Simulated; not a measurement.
The calculation used DFT PBE, scalar-relativistic, plane waves, PAW. Settings: cutoff 420 eV, Γ-centred meshes spaced at most about 0.3 Å⁻¹, and about 0.25 Å⁻¹ or finer for metals (2π included), Gaussian smearing. No spin polarisation.

These are static total energies at zero pressure.

Question: Order these relaxed structures of Ge5S by energy, lowest first, with the energy over the lowest of them.
A.

```
Ge S
1.0
     0.00000    3.91087    3.91087
     3.91087    0.00000    3.91087
     3.91087    3.91087    0.00000
Ge S
5 1
Direct
  0.37490 0.37490 0.87529
  0.37490 0.87529 0.37490
  0.87529 0.37490 0.37490
  0.37490 0.37490 0.37490
  0.75000 0.75000 0.75000
  0.00000 0.00000 0.00000
```

B.

```
Ge S
1.0
    -2.88089    2.88089    3.89661
     2.88089   -2.88089    3.89661
     2.88089    2.88089   -3.89661
Ge S
5 1
Direct
  0.50000 0.50000 0.50000
  0.00000 0.00000 0.50000
  0.50000 0.00000 0.00000
  0.00000 0.50000 0.00000
  0.00000 0.00000 0.00000
  0.50000 0.50000 0.00000
```

C.

```
Ge S
1.0
     7.85111    0.00000    0.00000
     0.00000    7.85111    0.00000
     0.00000    0.00000    2.52512
Ge S
5 1
Direct
  0.83776 0.50000 0.00000
  0.16224 0.50000 0.00000
  0.50000 0.83776 0.00000
  0.50000 0.16224 0.00000
  0.50000 0.50000 0.00000
  0.00000 0.00000 0.50000
```

D.

```
Ge S
1.0
     3.76894    0.00000    0.00000
    -1.88447    3.26399    0.00000
     0.00000    0.00000   10.07595
Ge S
5 1
Direct
  0.66667 0.33333 0.84675
  0.00000 0.00000 0.00000
  0.66667 0.33333 0.15325
  0.00000 0.00000 0.32993
  0.00000 0.00000 0.67007
  0.66667 0.33333 0.50000
```

E.

```
Ge S
1.0
     5.24685    0.00000    0.00000
    -2.62342    4.54390    0.00000
     0.00000    0.00000    5.18686
Ge S
5 1
Direct
  0.33333 0.66667 0.00000
  0.66667 0.33333 0.00000
  0.50000 0.00000 0.50000
  0.50000 0.50000 0.50000
  0.00000 0.50000 0.50000
  0.00000 0.00000 0.00000
```

Answer: D (0 meV/atom), B (44 meV/atom), E (199 meV/atom), A (220 meV/atom), C (431 meV/atom). Forms: D P-6m2; B I4/mmm; E P6/mmm; A F-43m; C P4/mmm. Counting Ge atoms around S (those within 1.25 times the shortest such distance or 1.15 times the sum of covalent radii, 1.27 where that leaves under three; a plus sign parts nearer from farther groups; the shortest distance is added where it exceeds 1.18 times the sum of covalent radii): D has S 6 from 2.8 Å; B has S 8 from 2.8 Å; E has S 6+12 from 3.0 Å; A has S 16 from 3.2 Å; C has S 16 from 4.3 Å. E holds Ge–Ge nets (shortest 2.62 Å); C holds Ge–Ge bonds in all directions (shortest 2.53 Å) (bonds between like non-metal atoms; other contacts aren't counted). All come from invented guesses. Even the lowest of the cells shown lies +0.25 eV/atom against the elements.

For metals, differences of a few meV/atom aren't resolved. Cells relaxed within their symmetry can be saddle points. Some types were kept out of the candidates beforehand, so the set may lack a known form.
